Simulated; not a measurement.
Method: DFT PBE, scalar-relativistic, plane waves, PAW, and for the lanthanide a 4f-in-core norm-conserving potential. Settings: cutoff 690 eV, Γ-centred meshes spaced at most about 0.3 Å⁻¹, and about 0.25 Å⁻¹ or finer for metals (2π included), Gaussian smearing. Spin is collinear in cells that carry moments; the others ran without spin or lost their moments.

Each guess is relaxed in cell and atoms at zero pressure, on a coarse mesh first where it starts far from rest and then on a converged one. The steps can't lower the symmetry of the start, but it can rise. Energies are static (0 K, no zero-point motion).

Two unrelaxed guesses for TmTaSe4:

A.

```cif
data_structure
_symmetry_space_group_name_H-M 'P-6m2'
_symmetry_Int_Tables_number 187
_cell_length_a 6.0976
_cell_length_b 6.0976
_cell_length_c 4.6551
_cell_angle_alpha 90.000
_cell_angle_beta 90.000
_cell_angle_gamma 120.000
_cell_volume 149.89
loop_
_atom_site_label
_atom_site_type_symbol
_atom_site_symmetry_multiplicity
_atom_site_Wyckoff_symbol
_atom_site_fract_x
_atom_site_fract_y
_atom_site_fract_z
_atom_site_occupancy
Tm1 Tm 1 a 0.00000 0.00000 0.00000 1
Ta1 Ta 1 e 0.66667 0.33333 0.00000 1
Se1 Se 1 c 0.33333 0.66667 0.00000 1
Se2 Se 3 k 0.49732 0.50268 0.50000 1
```

B.

```cif
data_structure
_symmetry_space_group_name_H-M 'F-43m'
_symmetry_Int_Tables_number 216
_cell_length_a 8.7209
_cell_length_b 8.7209
_cell_length_c 8.7209
_cell_angle_alpha 90.000
_cell_angle_beta 90.000
_cell_angle_gamma 90.000
_cell_volume 663.26
loop_
_atom_site_label
_atom_site_type_symbol
_atom_site_symmetry_multiplicity
_atom_site_Wyckoff_symbol
_atom_site_fract_x
_atom_site_fract_y
_atom_site_fract_z
_atom_site_occupancy
Tm1 Tm 4 a 0.00000 0.00000 0.00000 1
Ta1 Ta 4 c 0.25000 0.25000 0.25000 1
Se1 Se 16 e 0.87564 0.37564 0.12436 1
```

**Question.** Where do they end, and which end is lower?

**Answer.** A ends lower, by 0.37 eV/atom. A: P-6m2 at 25.0 Å³/atom → P-6m2 at 22.5 Å³/atom; B: F-43m at 27.6 Å³/atom → F-43m at 21.3 Å³/atom. Counting Se atoms around Ta and Tm (those within 1.25 times the shortest such distance or 1.15 times the sum of covalent radii, 1.27 where that leaves under three), the end of A has Tm 15, Ta 6 and the end of B has Tm 12, Ta 12. End of A. Conventional cell: a = 5.943 Å, c = 4.412 Å. Tm has 3 Se at 3.43 Å, 3 Ta at 3.43 Å and 12 Se at 3.70 Å; around Ta lie 6 Se at 2.73 Å, 3 Tm at 3.43 Å and 3 Se at 3.43 Å; around Se on a site of symmetry -6m2 lie 6 Se at 2.86 Å, 3 Tm at 3.43 Å and 3 Ta at 3.43 Å; 1 more site not described. End of B. Conventional cell: a = 7.997 Å. Around Tm lie 12 Se at 3.32 Å and 4 Ta at 3.46 Å; around Ta lie 12 Se at 3.31 Å and 4 Tm at 3.46 Å; Se is surrounded by 6 Se at 2.81–2.84 Å, 3 Ta at 3.31 Å and 3 Tm at 3.32 Å.

Ends held by symmetry can be saddle points. Neither end is the lowest form computed: that has Tm and Ta ordered on fluorite sites, space group P4/mmm (No. 123) and lies 1.01 eV/atom below the better end. Even the lowest of the cells shown lies +0.21 eV/atom against the elements. Spin–orbit coupling, which can matter for Ta, is left out. The magnetic state reached may not be the lowest. Some structure types and database cells were kept out of the candidates from the start, so a known form may be missing.

The lanthanide is trivalent by construction, without f bands, f moments or other valences. The reference runs of the other elements, and any phases without the lanthanide, used 420 eV, which shifts energies against them by under 10 meV/atom. The lanthanide's reference is the lowest of its hcp, dhcp and fcc cells.
